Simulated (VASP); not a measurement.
**From an unnamed-code input to VASP: SiGe (strained zincblende)**

Unnamed-code input

```yaml
crystal:
  lattice:
    - [0.0, 2.7723312756, 2.7723312756]
    - [2.8629865083, 0.0, 2.7723312756]
    - [2.8629865083, 2.7723312756, 0.0]
  atoms:
    - { symbol: Ge, position: [0.0, 0.0, 0.0] }
    - { symbol: Si, position: [0.25, 0.25, 0.25] }
kpoints:
  mp_grid: { grid: [8, 8, 8] }
  band_path:
    path:
      - [0.0, 0.0, 0.0]
      - [-0.5, -0.5, 0.0]
      - [-0.375, -0.375, 0.25]
      - [-0.375, 0.0, 0.375]
      - [0.0, 0.0, 0.5]
      - [-0.5, -0.25, 0.25]
      - [-0.4, -0.4, 0.0]
    npoints: 1
hamiltonian:
  xc: pbe
scf:
  occupations: { method: fermi_dirac, width: 0.02 }
  n_extra_bands: 4
output:
  forces: true
  stress: true
  eigenvalues: true
```

Problem. Translate this input to VASP.

Solution. 

INCAR

```
LELF = .TRUE.
SIGMA = 0.02
IBRION = -1
ISMEAR = -1
NELM = 120
NBANDS = 16
LWAVE = .FALSE.
GGA = PE
LASPH = .TRUE.
LCHARG = .TRUE.
PREC = Accurate
EDIFF = 1E-7
LREAL = .FALSE.
ISIF = 2
NSW = 0
ENCUT = 520
```

KPOINTS

```
KPOINTS created by Atomic Simulation Environment
0
Gamma
8 8 8
0 0 0
```

KPOINTS_OPT

```
special points
7
Reciprocal
0.0000000000 0.0000000000 0.0000000000 1
-0.5000000000 -0.5000000000 0.0000000000 1
-0.3750000000 -0.3750000000 0.2500000000 1
-0.3750000000 0.0000000000 0.3750000000 1
0.0000000000 0.0000000000 0.5000000000 1
-0.5000000000 -0.2500000000 0.2500000000 1
-0.4000000000 -0.4000000000 0.0000000000 1
```

POSCAR

```
Ge Si
 1.0000000000000000
     0.0000000000000000    2.7723312756000000    2.7723312756000000
     2.8629865083000001    0.0000000000000000    2.7723312756000000
     2.8629865083000001    2.7723312756000000    0.0000000000000000
 Ge  Si
   1   1
Cartesian
  0.0000000000000000  0.0000000000000000  0.0000000000000000
  1.4314932541500003  1.3861656378000000  1.3861656378000000
```

VASP ran with the recommended PBE PAW datasets (18 valence electrons in the cell). Other inputs would serve too.

|  | unnamed code | VASP |
| --- | --- | --- |
| gap between bands v and c | 0.44 eV | 0.45 eV |
| least direct gap | 1.23 eV | 1.23 eV |
| pressure | -0.2 GPa | -0.3 GPa |

Each program uses its own PAW datasets. VASP's cell holds 18 valence electrons and the unnamed code's 18. The unnamed code's stress includes a Pulay correction; VASP's doesn't.

Run time: the PBE single point behind this (2 atoms in its input) took 68 s of wall time on one MPI rank of Intel Xeon Platinum 8488C. Command: `mpirun -np 1 vasp_std`. The host was shared with other jobs.
